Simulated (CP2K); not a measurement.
Crystal: TiP.

```
CELL_PARAMETERS angstrom
2.89142 0.00000 0.00000
0.31743 2.87394 0.00000
-1.47352 -1.31973 4.25611
ATOMIC_POSITIONS crystal
Ti 0.00000 0.00000 0.00000
P 0.00000 0.00000 0.50000
```

The cell was built by a generator and needn't be a form met in nature.

Base run:

| Quantity | Value |
| --- | --- |
| Program | CP2K 2026.2 |
| Functional | PBE |
| Potentials or basis | POTENTIAL_UZH Ti GTH-SCAN-q12, P GTH-SCAN-q5; DZVP-MOLOPT-SR-GTH basis |
| Density cutoff | 6123 eV |
| k mesh | 10 × 10 × 6 |
| Occupations | fermi-dirac, width 0.05 eV |
| Spin | no spin polarisation |

Its results: band gap on the k mesh none (metal or under the smearing width); pressure -2.7 GPa.

**Question.** After a change of settings the same cell gave: band gap on the k mesh none (metal or under the smearing width); pressure -4.2 GPa. Which change was it?
A. potentials or basis from POTENTIAL_UZH Ti GTH-SCAN-q12, P GTH-SCAN-q5; DZVP-MOLOPT-SR-GTH basis to POTENTIAL_UZH Ti GTH-PBE0-q12, P GTH-PBE0-q5; DZVP-MOLOPT-SR-GTH basis; potentials from Ti GTH-SCAN-q12 of POTENTIAL_UZH, P GTH-SCAN-q5 of POTENTIAL_UZH to Ti GTH-PBE0-q12 of POTENTIAL_UZH, P GTH-PBE0-q5 of POTENTIAL_UZH
B. potentials or basis from POTENTIAL_UZH Ti GTH-SCAN-q12, P GTH-SCAN-q5; DZVP-MOLOPT-SR-GTH basis to GTH_POTENTIALS Ti GTH-PBE-q12, P GTH-PBE-q5; DZVP-MOLOPT-SR-GTH basis; potentials from Ti GTH-SCAN-q12 of POTENTIAL_UZH, P GTH-SCAN-q5 of POTENTIAL_UZH to Ti GTH-PBE-q12 of GTH_POTENTIALS, P GTH-PBE-q5 of GTH_POTENTIALS
C. potentials or basis from POTENTIAL_UZH Ti GTH-SCAN-q12, P GTH-SCAN-q5; DZVP-MOLOPT-SR-GTH basis to GTH_POTENTIALS Ti GTH-BLYP-q12, P GTH-BLYP-q5; DZVP-MOLOPT-SR-GTH basis; potentials from Ti GTH-SCAN-q12 of POTENTIAL_UZH, P GTH-SCAN-q5 of POTENTIAL_UZH to Ti GTH-BLYP-q12 of GTH_POTENTIALS, P GTH-BLYP-q5 of GTH_POTENTIALS

**Answer.** A.

Caveats: the basis of atomic orbitals isn't converged, which shifts pressures, moduli and gaps; the potentials were made for another functional, which shifts forces and pressure (some runs).

Timing: 5 timed runs behind this (PBE single point; inputs of 2 atoms) took 41 to 45 s of wall time each (median 42 s), on one thread of Arm Neoverse V2. Launch command: `OMP_NUM_THREADS=1 cp2k.psmp -i tip_scf.inp -o tip_scf.out`. The hosts were shared, so the times are rough.
